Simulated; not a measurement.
Input of a run:

File input.yaml:

```yaml
crystal:
  lattice:
    - [-4.41304021, 4.41304021, 3.97662658]
    - [4.41304021, -4.41304021, 3.97662658]
    - [4.41304021, 4.41304021, -3.97662658]
  atoms:
    - { symbol: Pa, position: [0.0, 0.0, 0.0] }
    - { symbol: Pa, position: [0.75, 0.25, 0.5] }
    - { symbol: Br, position: [0.2386, 0.9261, 0.3125] }
    - { symbol: Br, position: [0.6136, 0.9261, 0.6875] }
    - { symbol: Br, position: [0.6761, 0.8636, 0.1875] }
    - { symbol: Br, position: [0.6761, 0.4886, 0.8125] }
    - { symbol: Br, position: [0.1364, 0.3239, 0.8125] }
    - { symbol: Br, position: [0.5114, 0.3239, 0.1875] }
    - { symbol: Br, position: [0.0739, 0.3864, 0.3125] }
    - { symbol: Br, position: [0.0739, 0.7614, 0.6875] }
hamiltonian:
  xc: pbe
  pseudopotentials: { kind: paw }
kpoints:
  mp_grid: { grid: [5, 5, 5] }
scf:
  occupations: { method: fermi_dirac, width: 0.05 }
output:
  forces: true
  stress: true
  eigenvalues: true
```

Potentials or basis: built-in PAW.

The run is started by

```sh
$ dft run input.yaml --threads 4 --pin off --max-ram 10240MiB --backend cpu --events-out ev --progress --plain --runs-dir out
```

Task: What does it give for the band gap on the k mesh?

Result: None (metal or under the smearing width).

Task: Predict the pressure.

Result: 1.7 GPa.

Task: What does it give for the largest force?

Result: 0.118 eV/Å.

Stress tensor (GPa, compression positive):
```
1.56 0.00 0.00
0.00 1.56 0.00
0.00 0.00 1.83
```

Caveat: spin-orbit coupling is left out, which moves the levels of the heavy elements.

The PBE single point behind this (10 atoms in its input) needed 6.6 s on 4 threads of Arm Neoverse V1, with a peak memory of 0.9 GiB. The host was shared with other jobs. The program was a development build.
